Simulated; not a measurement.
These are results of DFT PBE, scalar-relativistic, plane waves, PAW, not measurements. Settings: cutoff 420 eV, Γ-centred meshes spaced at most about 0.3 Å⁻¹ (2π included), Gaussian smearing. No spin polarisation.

These are static total energies at zero pressure.

Two relaxed structures of Sn4SeS3:

A.

```yaml
crystal:
  lattice:
    - [-2.95419, 2.95419, 5.90256]
    - [2.95419, -2.95419, 5.90256]
    - [2.95419, 2.95419, -5.90256]
  atoms:
    - { symbol: Sn, position: [0.74415, 0.74415, 0.00000] }
    - { symbol: Sn, position: [0.25585, 0.25585, 0.00000] }
    - { symbol: Sn, position: [0.50000, 0.00000, 0.50000] }
    - { symbol: Sn, position: [0.00000, 0.50000, 0.50000] }
    - { symbol: Se, position: [0.00000, 0.00000, 0.00000] }
    - { symbol: S, position: [0.50000, 0.50000, 0.00000] }
    - { symbol: S, position: [0.25000, 0.75000, 0.50000] }
    - { symbol: S, position: [0.75000, 0.25000, 0.50000] }
```

B.

```yaml
crystal:
  lattice:
    - [12.01838, -2.05989, 0.00000]
    - [12.01838, 2.05989, 0.00000]
    - [-0.72725, 0.00000, 4.27774]
  atoms:
    - { symbol: Sn, position: [0.94255, 0.94255, 0.82411] }
    - { symbol: Sn, position: [0.56661, 0.56661, 0.38474] }
    - { symbol: Sn, position: [0.68998, 0.68998, 0.01045] }
    - { symbol: Sn, position: [0.31186, 0.31186, 0.62480] }
    - { symbol: Se, position: [0.45125, 0.45125, 0.36665] }
    - { symbol: S, position: [0.05288, 0.05288, 0.96650] }
    - { symbol: S, position: [0.20260, 0.20260, 0.61762] }
    - { symbol: S, position: [0.79892, 0.79892, 0.20514] }
```

Question: Which would you expect to be lower, and how large is the difference?

Answer: B is lower, by 29 meV/atom. A has Se and S ordered on rock salt sites, space group I4/mmm (No. 139), 25.8 Å³/atom and a gap of 0.16 eV on its mesh; B has space group Cm (No. 8), 26.5 Å³/atom and a gap of 0.63 eV. Counting S or Se atoms around Sn (for each partner element, those within 1.25 times its shortest distance or 1.15 times the sum of covalent radii, where it is the nearest in units of that sum or under 1.3; a plus sign parts groups by distance over the sum of covalent radii; a slash parts the counts of unlike sites), A has Sn 6 and B has Sn 3/3+2/5. Origin: A, invented; B, invented, then shaken at random and relaxed again.

Weakly bound directions are ill-defined at this level, which has no dispersion term (Cm), and this can change margins and order among such cells. Kohn–Sham gaps at this level usually fall short of measured ones. Cells relaxed within their symmetry can be saddle points.
